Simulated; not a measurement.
## Ni3Pb2Se2: single point with the program

System: Ni3Pb2Se2, a cell derived from the structure in space group 166 by a strain and random displacements, 7 atoms in the cell.

Input (lattice in Å, positions in fractions of it; a bare `kind: paw` takes the build's default datasets)
```yaml
crystal:
  lattice:
    - [-2.709884, 4.872242, -0.040504]
    - [-5.48478, -0.037535, -0.026575]
    - [-2.709024, 1.584923, 4.666095]
  atoms:
    - { symbol: Ni, position: [0.239746, 0.856949, 0.263125], spin: 2.0 }
    - { symbol: Ni, position: [0.76435, 0.356823, 0.251251], spin: 2.0 }
    - { symbol: Ni, position: [0.749067, 0.856824, 0.252678], spin: 2.0 }
    - { symbol: Pb, position: [0.773821, 0.830908, 0.752806] }
    - { symbol: Pb, position: [0.256339, 0.356463, 0.241487] }
    - { symbol: Se, position: [0.03233, 0.139144, 0.91171] }
    - { symbol: Se, position: [0.460151, 0.589633, 0.586185] }
kpoints:
  mp_grid: { grid: [3, 3, 3] }
hamiltonian:
  xc: pbe
  pseudopotentials: { kind: paw }
scf:
  occupations: { method: fermi_dirac, width: 0.15 }
output:
  forces: true
  stress: true
magnetization:
  spin_polarized: true
```

Level of theory: development build, PBE, plane waves, PAW datasets (generated soft set 1).

Results

| Property | Result |
| --- | --- |
| Plane-wave cutoff used | 420 eV |
| Pressure | 8.11 GPa |
| Largest force | 1.387 eV/Å on Se7 |
| Smearing term TS | 39.2 meV/atom |
| Net moment | 0.00 μB |
| Valence electrons | 114 |
| Irreducible k-points | 14 |

```json
{"atom": "Ni1", "Fx (eV/Å)": "0.088", "Fy (eV/Å)": "-0.357", "Fz (eV/Å)": "-0.549", "moment (μB)": "0.00"}
{"atom": "Ni2", "Fx (eV/Å)": "-0.013", "Fy (eV/Å)": "-0.340", "Fz (eV/Å)": "0.238", "moment (μB)": "0.00"}
{"atom": "Ni3", "Fx (eV/Å)": "-0.226", "Fy (eV/Å)": "0.071", "Fz (eV/Å)": "-0.204", "moment (μB)": "0.00"}
{"atom": "Pb4", "Fx (eV/Å)": "-0.292", "Fy (eV/Å)": "-0.476", "Fz (eV/Å)": "0.018", "moment (μB)": "0.00"}
{"atom": "Pb5", "Fx (eV/Å)": "-0.204", "Fy (eV/Å)": "0.164", "Fz (eV/Å)": "0.086", "moment (μB)": "0.00"}
{"atom": "Se6", "Fx (eV/Å)": "0.308", "Fy (eV/Å)": "0.179", "Fz (eV/Å)": "-0.699", "moment (μB)": "0.00"}
{"atom": "Se7", "Fx (eV/Å)": "0.338", "Fy (eV/Å)": "0.760", "Fz (eV/Å)": "1.110", "moment (μB)": "0.00"}
```

Stress tensor in GPa, compression positive:
```
 7.54 -0.40 -0.17
-0.40  7.27  1.04
-0.17  1.04  9.53
```

The stress includes the program's correction for the finite plane-wave basis.

All starting moments vanished in the run, so it ended non-magnetic; a magnetic state may lie lower. The k-mesh is coarse, so these values belong to this mesh and can lie far from the converged ones. Spin–orbit coupling is left out, which matters for 6p elements such as Tl, Pb and Bi.
